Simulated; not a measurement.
Theory: DFT PBE, scalar-relativistic, plane waves, PAW. All cells share a 420 eV cutoff and Γ-centred k meshes spaced at most about 0.3 Å⁻¹ (about 0.25 or finer for metals, 2π included). Spin is collinear in cells that carry moments; the others ran without spin or lost their moments.

Temperature and zero-point effects are left out.

Problem. Order these relaxed structures of TiSn2Te3 by energy, lowest first, with the energy over the lowest of them.
A.
(parallel moments up to 2.1 μB)
Space group P6/mmm (No. 191). a = 6.210 Å, b = 6.210 Å, c = 5.768 Å, α = 90.00°, β = 90.00°, γ = 120.00°
```csv
atom,site,symmetry,x,y,z
Ti,1b,6/mmm,0.0000,0.0000,0.5000
Sn,2d,-6m2,0.6667,0.3333,0.5000
Te,3f,mmm,0.5000,0.0000,0.0000
```

B.
(parallel moments up to 1.6 μB)
Space group P6/mmm (No. 191). a = 5.625 Å, b = 5.625 Å, c = 6.088 Å, α = 90.00°, β = 90.00°, γ = 120.00°
```json
{"atom": "Ti", "site": "1a", "symmetry": "6/mmm", "x": "0.0000", "y": "0.0000", "z": "0.0000"}
{"atom": "Sn", "site": "2c", "symmetry": "-6m2", "x": "0.3333", "y": "0.6667", "z": "0.0000"}
{"atom": "Te", "site": "2d", "symmetry": "-6m2", "x": "0.3333", "y": "0.6667", "z": "0.5000"}
{"atom": "Te", "site": "1b", "symmetry": "6/mmm", "x": "0.0000", "y": "0.0000", "z": "0.5000"}
```

C.
(no moments)
Space group P4mm (No. 99). a = 5.306 Å, b = 5.306 Å, c = 7.858 Å, α = 90.00°, β = 90.00°, γ = 90.00°
```csv
atom,site,symmetry,x,y,z
Ti,1b,4mm,0.5000,0.5000,0.5030
Sn,2c,2mm.,0.5000,0.0000,0.9254
Te,1b,4mm,0.5000,0.5000,0.1631
Te,2c,2mm.,0.5000,0.0000,0.5416
```

Solution. C (0 meV/atom), B (225 meV/atom), A (624 meV/atom). Counting Te atoms around Sn and Ti (those within 1.25 times the shortest such distance or 1.15 times the sum of covalent radii; the shortest distance is added where it is long for a bond): C has Ti 5, Sn 3; B has Ti 2, Sn 2; A has Ti 12 from 4.2 Å, Sn 6 from 3.4 Å. All come from invented guesses.

These runs have no spin–orbit coupling, which can matter for Te. The magnetic state reached may not be the lowest. Cells relaxed within their symmetry can be saddle points. Some candidate types were left out of the draw beforehand, so a known form may be missing.
